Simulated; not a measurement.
# Equation of state of titanium, hcp

Method: DFT, PBEsol, plane waves (420 eV) with PAW, scalar-relativistic. The PAW files were generated under PBE, with cores re-solved for the functional.

The cell is scaled uniformly from the relaxed one, with fractional coordinates and shape fixed. Energies are extrapolated to zero smearing, pressures are those at the given smearing. Magnetic state: non-magnetic.

```csv
V (Å³/atom),E − E₀ (meV/atom),P (GPa)
14.725,107.1,18.94
15.394,44.3,11.43
16.064,10.2,5.17
16.733,0.0,-0.05
17.402,9.8,-4.41
18.071,36.2,-8.04
18.741,76.4,-11.06
```

Q: Fit a third-order Birch-Murnaghan equation.

A: V₀ = 16.72 Å³/atom, B₀ = 119 GPa, B₀′ = 3.5.

Time and hardware: 7 timed runs behind this (PBEsol equation of state; inputs of 2 atoms) took 5.3 to 6.3 s of wall time each (median 5.5 s), on 4 threads (processor not recorded). The program was a development build.
